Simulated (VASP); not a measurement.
# CuI, band structure: which settings are enough?

CuI, F-43m (no. 216), 2 atoms in the cell. R2SCAN, spin-orbit coupling; PAW potentials I, Cu (PBE set). VASP 6.6.1.

Wanted: band energies at the path's corners within 0.02 eV; gap on the path within 0.01 eV.

What the run is for: bands; Route: KPOINTS_OPT.

Band energies at the path's corners: the four highest filled and four next bands alone, counted from the valence top.

POSCAR:
```
CuI
1.0
    0.0000000000      3.0315000000      3.0315000000
    3.0315000000      0.0000000000      3.0315000000
    3.0315000000      3.0315000000      0.0000000000
I Cu
1 1
Direct
    0.0000000000      0.0000000000      0.0000000000
    0.7500000000      0.7500000000      0.7500000000
```

The series start from Plane-wave cutoff (eV): 340; k-point mesh: 5 × 5 × 5; k points a path segment: 12; Precision mode (PREC): Accurate; Bands in all (NBANDS): 42; Aspherical gradient terms in the spheres (LASPH): yes. Each series keeps the choices made before it, and each single choice may use up half of a tolerance.

## Plane-wave cutoff (eV)

| Plane-wave cutoff (eV) | Band energies at the path's corners, largest deviation (eV) | Gap on the path (eV) |
|---|---|---|
| 240 | 0.051 | 1.516 |
| 300 | 0.005 | 1.464 |
| 340 | 0.008 | 1.460 |
| 380 | 0.005 | 1.463 |
| 470 | 0.001 | 1.468 |
| 590 (reference) | 0.000 | 1.468 |

Chosen: 380, the loosest value from which every tighter one stays within half of the tolerance.

## k-point mesh

| k-point mesh | Band energies at the path's corners, largest deviation (eV) | Gap on the path (eV) |
|---|---|---|
| 2 × 2 × 2 | 0.145 | 1.511 |
| 3 × 3 × 3 | 0.019 | 1.463 |
| 4 × 4 × 4 | 0.006 | 1.462 |
| 5 × 5 × 5 | 0.003 | 1.463 |
| 6 × 6 × 6 | 0.001 | 1.464 |
| 8 × 8 × 8 | 0.001 | 1.465 |
| 10 × 10 × 10 (reference) | 0.000 | 1.465 |

Chosen: 4 × 4 × 4.

## k points a path segment

| k points a path segment | Band energies at the path's corners, largest deviation (eV) | Gap on the path (eV) |
|---|---|---|
| 5 | 0.001 | 1.462 |
| 8 | 0.001 | 1.462 |
| 12 | 0.001 | 1.462 |
| 20 | 0.001 | 1.462 |
| 32 (reference) | 0.000 | 1.462 |

Chosen: 5.

## Precision mode (PREC)

| Precision mode (PREC) | Band energies at the path's corners, largest deviation (eV) | Gap on the path (eV) |
|---|---|---|
| SingleN | crashed | crashed |
| Normal | 0.002 | 1.461 |
| Accurate (reference) | 0.000 | 1.462 |

Chosen: Normal.

## Bands in all (NBANDS)

| Bands in all (NBANDS) | Band energies at the path's corners, largest deviation (eV) | Gap on the path (eV) | Time (s) |
|---|---|---|---|
| 22 | 0.045 | 1.461 | 37 |
| 24 | 0.005 | 1.461 | 40 |
| 26 | 0.000 | 1.461 | 45 |
| 30 | 0.001 | 1.461 | 50 |
| 42 | 0.001 | 1.461 | 67 |
| 62 (reference) | 0.000 | 1.460 | 94 |

Chosen: 24.

## Aspherical gradient terms in the spheres (LASPH)

| Aspherical gradient terms in the spheres (LASPH) | Band energies at the path's corners, largest deviation (eV) | Gap on the path (eV) |
|---|---|---|
| yes | 0.000 | 1.461 |
| no | 0.017 | 1.451 |

Chosen: yes.

## All choices together

| Input | Band energies at the path's corners, largest deviation (eV) | Gap on the path (eV) |
|---|---|---|
| the program's defaults (naive) | 0.021 | 1.459 |
| chosen settings | 0.008 | 1.461 |
| reference settings throughout | 0.000 | 1.469 |

The tolerance is met.

## The input

INCAR:
```
SYSTEM = CuI
ALGO = Normal
EDIFF = 1E-6
EFERMI = MIDGAP
ENCUT = 380
GGA_COMPAT = .False.
ISMEAR = 0
KPAR = 2
LASPH = .True.
LCHARG = .False.
LMAXMIX = 4
LMIXTAU = .True.
LORBIT = 11
LREAL = .False.
LSORBIT = .True.
LWAVE = .False.
MAGMOM = 0 0 0 0 0 0
METAGGA = R2SCAN
NBANDS = 24
NELM = 200
PREC = Normal
SIGMA = 0.03
```

KPOINTS:
```
Automatic mesh
0
Gamma
  4 4 4
  0 0 0
```

KPOINTS_OPT:
```
path GXWKGLUWLK,UX
5
line-mode
reciprocal
 0.0000000000  0.0000000000  0.0000000000  G
 0.5000000000  0.0000000000  0.5000000000  X

 0.5000000000  0.0000000000  0.5000000000  X
 0.5000000000  0.2500000000  0.7500000000  W

 0.5000000000  0.2500000000  0.7500000000  W
 0.3750000000  0.3750000000  0.7500000000  K

 0.3750000000  0.3750000000  0.7500000000  K
 0.0000000000  0.0000000000  0.0000000000  G

 0.0000000000  0.0000000000  0.0000000000  G
 0.5000000000  0.5000000000  0.5000000000  L

 0.5000000000  0.5000000000  0.5000000000  L
 0.6250000000  0.2500000000  0.6250000000  U

 0.6250000000  0.2500000000  0.6250000000  U
 0.5000000000  0.2500000000  0.7500000000  W

 0.5000000000  0.2500000000  0.7500000000  W
 0.5000000000  0.5000000000  0.5000000000  L

 0.5000000000  0.5000000000  0.5000000000  L
 0.3750000000  0.3750000000  0.7500000000  K

 0.6250000000  0.2500000000  0.6250000000  U
 0.5000000000  0.0000000000  0.5000000000  X
```

Commands:
```
cat potpaw_PBE.64/I/POTCAR potpaw_PBE.64/Cu/POTCAR > POTCAR
mpirun -np 2 vasp_ncl > vasp.out
```

Limits: r2SCAN gaps are mostly well below measured ones; 5 points a segment give these numbers, but are too few to draw the bands.

The chosen input took VASP 6.6.1 40 s on 2 cores (Intel Xeon 6975P-C (Granite Rapids)), a shared host.

## An input that fails: one k point for a small cell

It runs to its end, but against the unchanged starting input it is off by 0.567 eV in the band energies at the path's corners, 0.310 eV in the gap on the path.

k mesh: 5 × 5 × 5 becomes 1 × 1 × 1.

Changes against the starting input:
```
- NELM = 200
- KPAR = 2
+ NELM = 68
```
